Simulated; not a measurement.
# Is this Cd2HgTe3 stable against decomposition?

The calculation used DFT PBE, scalar-relativistic, plane waves, PAW. Settings: cutoff 420 eV, Γ-centred meshes spaced at most about 0.3 Å⁻¹, and about 0.25 Å⁻¹ or finer for metals (2π included), Gaussian smearing. No spin polarisation.

Formation energies are uncorrected and refer to the elements' standard structures at the same level. The references include crystalline Hg.

These are static total energies at zero pressure. The k mesh leaves some 4 meV/atom of noise in the energy of each metallic cell. Spin–orbit coupling, which can matter for Hg and Te, is left out. The reference form of Te is held partly by dispersion forces, which this level lacks.

The competitors are the elements and 8 reference phases of this chemical system (from databases or known types: Cd2Hg, Cd3Hg, CdHg, CdHg2, CdHg3, CdHgTe2, CdTe, HgTe), relaxed at the same level; other known phases may be missing.

The candidate was reached from: Cd and Hg ordered on zinc blende sites.

Space group P3m1 (No. 156). a = 4.690 Å, b = 4.690 Å, c = 11.473 Å, α = 90.00°, β = 90.00°, γ = 120.00°
```
atom  site  symmetry       x       y       z
  Cd    1a       3m. 0.0000  0.0000  0.0006
  Cd    1c       3m. 0.6667  0.3333  0.3334
  Hg    1b       3m. 0.3333  0.6667  0.6667
  Te    1a       3m. 0.0000  0.0000  0.7507
  Te    1b       3m. 0.3333  0.6667  0.4156
  Te    1c       3m. 0.6667  0.3333  0.0831
```

Problem. Is it stable, and against what?

Solution. Too close to call. Its formation energy is -0.366 eV/atom. The lowest competing mixture at this composition is this:

| phase | space group | source | share of atoms | ΔE_f (eV/atom) |
| --- | --- | --- | --- | --- |
| CdTe | F-43m (No. 216) | COD | 0.6667 | -0.464 |
| HgTe | F-43m (No. 216) | Materials Project | 0.3333 | -0.175 |

The mixture lies at -0.368 eV/atom, and the candidate lies level with it within the noise. The candidate matches no cell in the subsets of the Crystallography Open Database and the Materials Project at hand.
